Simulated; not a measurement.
## Mg started on a K site and an O vacancy, 4.88 Å apart on the ideal sites in cubic perovskite KTaO3, 39 atoms, charge −1

All numbers come from an electronic-structure code (PAW, plane waves, no spin–orbit coupling) at the single k point (¼, ¼, ¼) without its symmetry partners. The atoms were relaxed with PBEsol in a fixed cell; other functionals are single points on those atoms unless said otherwise. The valence top and gap of the host come from its small cell on a dense mesh, with the band extrema sought between the mesh points, lined up by the mean potential, PBEsol gap 2.13 eV, r²SCAN gap 2.63 eV. The charge correction uses an assumed dielectric constant of 200.

Cell: a = 7.971 Å, b = 7.971 Å, c = 7.971 Å, α = 90.00°, β = 90.00°, γ = 90.00°.

Nearest atoms after relaxation, from the placed atom (for vacancies from the middle of the vacant sites): O at 2.09 Å, O at 2.10 Å, O at 2.12 Å, O at 2.14 Å, O at 2.50 Å, Ta at 2.95 Å, O at 3.00 Å, Ta at 3.00 Å.

Chemical potentials μ are those of reference phases of the elements at zero temperature by the same functional (the usual solids, diamond for C, grey Sn, and the molecules H2, N2, O2, F2, Cl2, Br2 and S8).

| functional | E(defect) − E(host) − Σ nμ + q·E_VBM (eV) | monopole (eV) | alignment (eV) | formation energy at E_F = VBM (eV) | moment (μB) | wall time, shared host |
| --- | --- | --- | --- | --- | --- | --- |
| PBEsol | 10.90 | 0.01 | 0.30 | 11.21 | 0 (no spin) | 27 s on NVIDIA H100 (relaxation) |

(1) Estimate the formation energy and moment that r²SCAN gives on these atoms.

(2) How does the monopole term follow by hand for this cubic cell?

r²SCAN one-electron levels near the gap (the ten most localised at most), from the host's valence top, not corrected for the charge's images:

```csv
level (eV),spin,filling,atoms sharing it,element of the atom with most weight
-0.21,both,2.00,11.6,O
-0.17,both,2.00,14.0,spread
-0.07,both,2.00,10.4,O
2.89,both,2.00,6.1,Ta
```

The charge may sit partly in a band of the host, at the cell's one k point and not at the band edge; then the formation energy is too high and the charge correction doesn't apply as it stands.

The runs had no spin polarisation though PBEsol leaves holes or close levels at the Fermi level; a state of higher spin may be lower.

All elements are taken at their own reference at once; growth conditions shift these energies, within the limits that competing phases set.

The ideal cubic host may itself distort, and that gain is in these energies.

One k point and a cell of this size can leave errors of several tenths of an eV in such numbers.

## Answers

(1) 12.34 eV at E_F = VBM (12.03 eV before the monopole term 0.01 eV and the alignment 0.30 eV), moment 0 (no spin).

(2) q²·α·e²/(4πε₀)/(2εL) with the Madelung constant α = 2.837 and e²/4πε₀ = 14.40 eV·Å: 1 × 2.837 × 14.40 / (2 × 200 × 7.971) = 0.01 eV.
